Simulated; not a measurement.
Theory: DFT PBE, scalar-relativistic, plane waves, PAW. All cells share a 420 eV cutoff and Γ-centred k meshes spaced at most about 0.3 Å⁻¹ (about 0.25 or finer for metals, 2π included). No spin polarisation.

These are static total energies at zero pressure.

Two relaxed structures of Cd3Se2:

A.

```yaml
crystal:
  lattice:
    - [4.00698, 0.00000, 0.00000]
    - [0.00000, 4.00698, 0.00000]
    - [0.00000, 0.00000, 15.59768]
  atoms:
    - { symbol: Cd, position: [0.50000, 0.00000, 0.96953] }
    - { symbol: Cd, position: [0.50000, 0.00000, 0.22596] }
    - { symbol: Cd, position: [0.50000, 0.00000, 0.59306] }
    - { symbol: Cd, position: [0.00000, 0.50000, 0.77404] }
    - { symbol: Cd, position: [0.00000, 0.50000, 0.03047] }
    - { symbol: Cd, position: [0.00000, 0.50000, 0.40694] }
    - { symbol: Se, position: [0.50000, 0.00000, 0.40618] }
    - { symbol: Se, position: [0.50000, 0.00000, 0.79139] }
    - { symbol: Se, position: [0.00000, 0.50000, 0.59382] }
    - { symbol: Se, position: [0.00000, 0.50000, 0.20861] }
```

B.

```yaml
crystal:
  lattice:
    - [3.98512, 0.00000, 0.00000]
    - [-1.99256, 3.45122, 0.00000]
    - [0.00000, 0.00000, 18.30903]
  atoms:
    - { symbol: Cd, position: [0.33333, 0.66667, 0.94042] }
    - { symbol: Cd, position: [0.66667, 0.33333, 0.44042] }
    - { symbol: Cd, position: [0.33333, 0.66667, 0.55958] }
    - { symbol: Cd, position: [0.66667, 0.33333, 0.05958] }
    - { symbol: Cd, position: [0.33333, 0.66667, 0.75000] }
    - { symbol: Cd, position: [0.66667, 0.33333, 0.25000] }
    - { symbol: Se, position: [0.33333, 0.66667, 0.15218] }
    - { symbol: Se, position: [0.66667, 0.33333, 0.65218] }
    - { symbol: Se, position: [0.33333, 0.66667, 0.34782] }
    - { symbol: Se, position: [0.66667, 0.33333, 0.84782] }
```

Question: Which would you expect to be lower, and how large is the difference?

Answer: A is lower, by 150 meV/atom. A has space group P4/nmm (No. 129), 25.0 Å³/atom and no gap on its mesh; B has space group P6_3/mmc (No. 194), 25.2 Å³/atom and no gap. Counting Se atoms around Cd (those within 1.25 times the shortest such distance or 1.15 times the sum of covalent radii, 1.27 where that leaves under three; a slash parts the counts of unlike sites), A has Cd 1/5/6 and B has Cd 3/6. In A, Cd on its first site is surrounded by 1 Se at 2.78 Å and 4 Cd at 2.99 Å; Cd on its second site has 5 Se at 2.81–2.85 Å; Se on its first site has 6 Cd at 2.81–2.91 Å; 2 more sites not described. In B, Cd on a site of symmetry 3m is surrounded by 3 Se at 2.86 Å, 3 Cd at 3.17 Å and 1 Cd at 3.49 Å; around Cd on a site of symmetry -6m2 lie 6 Se at 2.92 Å and 2 Cd at 3.49 Å; around Se lie 6 Cd at 2.86–2.92 Å. Both come from invented guesses. The lowest form computed isn't among them: it has space group P6_3/mmc (No. 194), 26.6 Å³/atom and lies 17 meV/atom below the best shown.

Cells relaxed within their symmetry can be saddle points. Some candidate types were left out of the draw beforehand, so a known form may be missing.
